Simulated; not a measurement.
**How far is PAW off for LuN?**

```
CELL_PARAMETERS angstrom
0.00000 2.38079 2.38079
2.38079 0.00000 2.38079
2.38079 2.38079 0.00000
ATOMIC_POSITIONS crystal
Lu 0.00000 0.00000 0.00000
N 0.50000 0.50000 0.50000
```

Atom numbers follow the list: Lu1, N2.

The cell was built from the rocksalt type and relaxed in the same program, and has space group Fm-3m; it needn't be a known or the stable phase.

Spin–orbit coupling is left out, though it moves levels of the heavy atoms by tenths of an eV or more.

All numbers are computed: DFT, PBEsol, PAW with the program's default frozen-core files, scalar-relativistic; DFT, PBEsol, all-electron LAPW, scalar-relativistic.

For PAW: a Γ-centred 12×12×12 k mesh, Fermi–Dirac smearing of 0.05 eV, cutoff 420 eV, no spin polarisation; the PAW files were made with PBE, and the program remakes their frozen cores for this functional. LAPW targets a basis error of 0.5 meV/atom. The runs share mesh, smearing and spin set-up. Plane-wave (PAW) pressures include the program's estimate of the Pulay term.

Stress and pressure are positive in compression.

Levels count from the Fermi level.

```
                      quantity     PAW    LAPW
                pressure (GPa)   -6.47   -6.46
highest filled level at U (eV)  -1.566  -1.565
  lowest empty level at U (eV)   2.458   2.458
highest filled level at L (eV)  -2.715  -2.713
  lowest empty level at L (eV)   5.980   5.984
highest filled level at K (eV)  -1.566  -1.565
  lowest empty level at K (eV)   2.458   2.458
```

Of two timed runs behind this (inputs of 2 atoms), the shorter took 4.7 s of wall time and the longer 23 s, on one thread (processor not recorded). The program was a development build.
